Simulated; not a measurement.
Level of theory: DFT PBE, scalar-relativistic, plane waves, PAW. Cutoff 420 eV, Γ-centred meshes of about 0.25 Å⁻¹ or finer for metals and 0.3 Å⁻¹ for insulators (2π included), Gaussian smearing. No spin polarisation.

These are static total energies at zero pressure.

Two forms of Mg5SnN2 were relaxed alike.

A.

Space group P4/mmm (No. 123). a = 4.234 Å, b = 4.234 Å, c = 8.324 Å, α = 90.00°, β = 90.00°, γ = 90.00°
| atom | site | symmetry | x | y | z |
| --- | --- | --- | --- | --- | --- |
| Mg | 4i | 2mm. | 0.0000 | 0.5000 | 0.2723 |
| Mg | 1c | 4/mmm | 0.5000 | 0.5000 | 0.0000 |
| Sn | 1a | 4/mmm | 0.0000 | 0.0000 | 0.0000 |
| N | 2h | 4mm | 0.5000 | 0.5000 | 0.2641 |

B.

Space group I4/mmm (No. 139). a = 4.270 Å, b = 4.270 Å, c = 14.858 Å, α = 90.00°, β = 90.00°, γ = 90.00°
```tsv
atom	site	symmetry	x	y	z
Mg	8g	2mm.	0.0000	0.5000	0.1417
Mg	2b	4/mmm	0.5000	0.5000	0.0000
Sn	2a	4/mmm	0.0000	0.0000	0.0000
N	4e	4mm	0.5000	0.5000	0.1551
```

Task: Which is lower in energy, and by how much?

Result: B is lower, by 20 meV/atom. A has space group P4/mmm (No. 123), 18.7 Å³/atom and no gap on its mesh; B has space group I4/mmm (No. 139), 16.9 Å³/atom and no gap. Counting Mg or Sn atoms around N (for each partner element, those within 1.25 times its shortest distance or 1.15 times the sum of covalent radii, where it is the nearest in units of that sum or under 1.3), A and B both have N 5. The denser one is the lower, and pressure would at first widen the difference. Both come from trial cells of a structure search, whose lowest cell (P3m1, 17.6 Å³/atom) lies 90 meV/atom below the lower of the two.

For metals, differences of a few meV/atom aren't resolved. The zero gap of I4/mmm may come from the functional, which often closes small gaps, or the cell may be a true semimetal. Cells relaxed within their symmetry can be saddle points. Some types were kept out of the candidates beforehand, so the set may lack a known form.

Time and hardware: 3 of the runs behind this (PBE cell relaxation; inputs of 8 atoms) took 1.8 to 13 min of wall time each, on one thread of Arm Neoverse V2. Launch command: `dft run input.yaml --threads 1 --pin off --max-ram 2560MiB --backend cpu --events-out ev --progress --plain --runs-dir out`. The hosts were shared, so the times are rough. The program was a development build.
